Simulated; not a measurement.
TeSe₃: from a trial structure to a relaxed crystal

Theory: DFT r2SCAN, scalar-relativistic, plane waves, PAW. Cutoff 500 eV, Γ-centred k mesh, Gaussian smearing, no spin polarisation in the final step.

This is the end of a relaxation of cell and atoms.

```
Te Se
1.0
     5.37281    0.00000    0.00000
     0.00000    5.37281    0.00000
     0.00000    0.00000    5.37281
Te Se
1 3
Cartesian
  0.0000 0.0000 0.0000
  2.6864 0.0000 0.0000
  0.0000 2.6864 0.0000
  0.0000 0.0000 2.6864
```

The zero of energy is the elements' standard structures at the same level; no fitted shifts are applied.

What space group does it have?

Pm-3m (No. 221). Conventional cell: a = 5.373 Å. Around Te lie 6 Se at 2.69 Å; Se is coordinated by 2 Te at 2.69 Å.

How far does it lie from the elements in energy?

0.75 eV/atom.

Is it a metal?

Yes, bands cross the Fermi level on the 10×10×10 mesh.

The final run used a 10×10×10 mesh on its 4-atom cell and 0.10 eV smearing. For metals, differences of a few meV/atom aren't resolved. Spin–orbit coupling is left out. The cell came from a trial start, so TeSe₃ may not exist in this structure.

Cost: 3 runs of about 4 core-minutes in all, on Arm Neoverse V1 (shared hosts).